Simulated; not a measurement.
## Energy ranking of SrAgI3 structures

Method: DFT PBE, scalar-relativistic, plane waves, PAW. All cells share a 420 eV cutoff and Γ-centred k meshes spaced at most about 0.3 Å⁻¹ (about 0.25 or finer for metals, 2π included). No spin polarisation.

Energies over the elements count from the elements' standard structures at the same level, with no fitted energy shifts.

All energies are static (0 K, no zero-point motion). The comparison covers the computed candidates alone. Spin–orbit coupling, which can matter for I, is left out. Kohn–Sham gaps at this level usually fall short of measured ones. The missing spin–orbit coupling can work the other way here. The zero gap of Pm-3m may come from the functional, which often closes small gaps. The reference form of I is held partly by dispersion forces, which this level lacks.

Invented guesses were relaxed alike, and ends that match in structure were merged. ΔE counts from the first row. Coordination counts I atoms around Ag and Sr (those within 1.25 times the shortest such distance or 1.15 times the sum of covalent radii, 1.27 where that leaves under three; a plus sign parts nearer from farther groups; the shortest distance is added where it exceeds 1.18 times the sum of covalent radii). The ends were matched against large subsets of the Crystallography Open Database and the Materials Project, so a missing match doesn't prove that a structure is unreported.

```csv
#,reached from,type and space group,atoms,Å³/atom,coordination,ΔE (meV/atom),gap on mesh (eV),in databases
1,RbInBr3 type (Cm),Cm (No. 8),5,59.1,"Sr 5, Ag 3",0,2.79,no match
2,PrCrO3 type (Pm-3m),"cubic perovskite, Pm-3m (No. 221)",5,39.2,"Sr 12 from 4.1 Å, Ag 6",251,0.00,no match
3,random cell,P4/mmm (No. 123),5,40.9,"Sr 4+8, Ag 4",400,0.00,no match
4,random cell,P6/mmm (No. 191),5,53.9,"Sr 6, Ag 12 from 4.7 Å",790,0.00,no match
```

The lowest: Space group Cm (No. 8), monoclinic, a = 8.952 Å, b = 8.675 Å, c = 8.607 Å, β = 117.8°. Sr has 5 I at 3.13–3.32 Å and 1 Ag at 4.04 Å; around Ag lie 3 I at 2.72–2.82 Å and 1 Sr at 4.04 Å; I on a site of symmetry 1 is surrounded by 1 Ag at 2.82 Å and 2 Sr at 3.27–3.32 Å; I on a site of symmetry m has 1 Ag at 2.72 Å and 1 Sr at 3.13 Å. Its energy over the elements is −1.025 eV/atom. It lies below the elements, which doesn't yet make it stable against other compounds or structures. An observed structure of this formula, if there is one, may be missing.

```
Sr Ag I
1.0
     4.47584   -4.33770    0.00000
     4.47584    4.33770    0.00000
    -4.01012    0.00000    7.61593
Sr Ag I
1 1 3
Cartesian
  6.7856 0.0000 1.8858
  3.5309 0.0000 4.2829
  4.6352 2.2269 2.9540
  1.9317 0.0000 6.4832
  4.6352 -2.2269 2.9540
```

The second: Space group Pm-3m (No. 221), cubic, a = 5.809 Å. Around Sr lie 12 I at 4.11 Å; Ag is surrounded by 6 I at 2.90 Å; I is surrounded by 2 Ag at 2.90 Å, 4 Sr at 4.11 Å and 8 I at 4.11 Å. Counting I atoms around Ag and Sr, the first has Sr 5, Ag 3 and the second has Sr 12 from 4.1 Å, Ag 6. Cells relaxed within their symmetry can be saddle points.

```
Sr Ag I
1.0
     5.80891    0.00000    0.00000
     0.00000    5.80891    0.00000
     0.00000    0.00000    5.80891
Sr Ag I
1 1 3
Direct
  0.00000 0.00000 0.00000
  0.50000 0.50000 0.50000
  0.50000 0.50000 0.00000
  0.00000 0.50000 0.50000
  0.50000 0.00000 0.50000
```

Some types were kept out of the candidates beforehand, so the set may lack a known form.
